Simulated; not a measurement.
Computed with DFT PBE, scalar-relativistic, plane waves, PAW. All cells share a 420 eV cutoff and Γ-centred k meshes spaced about 0.3 Å⁻¹ or finer (0.25 for metals, 2π included). No spin polarisation.

Relaxed structures of Ge₂Cl, with energies over the first row. Coordination counts Cl atoms around Ge (those within 1.25 times the shortest such distance or 1.15 times the sum of covalent radii; a plus sign parts nearer from farther groups; the shortest distance is added where it is long for a bond; a slash parts the counts of unlike sites).

```
#      form             sites  V (Å³/atom)       coordination  ΔE (meV/atom)
1     P-3m1  Ge 2d, 2c; Cl 2d         29.0  Ge 1/3 from 3.8 Å              0
2      R-3m  Ge 6c, 6c; Cl 6c         29.0  Ge 1/3 from 3.8 Å              0
3  P6_3/mmc  Ge 4f, 4e; Cl 4f         29.0  Ge 1/3 from 3.8 Å              9
```

A further structure, relaxed alike:

```
CELL_PARAMETERS angstrom
4.15237 0.00000 0.00000
0.00000 13.57321 0.00000
0.00000 0.00000 6.13490
ATOMIC_POSITIONS crystal
Ge 0.50000 0.78893 0.36444
Ge 0.50000 0.21107 0.63556
Ge 0.50000 0.07176 0.36859
Ge 0.50000 0.92824 0.63141
Ge 0.00000 0.21107 0.86444
Ge 0.00000 0.78893 0.13556
Ge 0.00000 0.92824 0.86859
Ge 0.00000 0.07176 0.13141
Cl 0.50000 0.64410 0.51466
Cl 0.50000 0.35590 0.48534
Cl 0.00000 0.35590 0.01466
Cl 0.00000 0.64410 0.98534
```

Q: Place it among the others.

A: It is the highest, 21 meV/atom above row 1, with space group Pmna (No. 53) and 28.8 Å³/atom. Counting Cl atoms around Ge, this cell has Ge 1/1+2 from 3.9 Å and row 1 has Ge 1/3 from 3.8 Å. This cell and row 1 both hold Ge–Ge nets. Around Ge on its first site lie 1 Cl at 2.17 Å and 3 Ge at 2.50–2.51 Å; Ge on its second site has 4 Ge at 2.50–2.54 Å; Cl is surrounded by 1 Ge at 2.17 Å.

Weakly bound directions are ill-defined at this level, which has no dispersion term (P-3m1, R-3m, P6_3/mmc, Pmna), and this can change margins and order among such cells. With atoms moved at random, row 1 came back. Row 2, row 3 and the further cell had no clear such test and can be saddle points.

Wall-clock times, where recorded: PBE cell relaxation (4 runs, 6 to 12 atoms), 7.3 to 20 min each on one thread; PBE phonon run, 19 min on 3 threads. They ran on Intel Xeon at 2.5 GHz (Skylake/Cascade Lake). Launch command of the longest: `dft run input.yaml --threads 1 --pin off --max-ram 2560MiB --backend cpu --events-out ev --progress --plain --runs-dir out`. Each time covers all that its run computed. The hosts were shared with other jobs. The program was a development build.
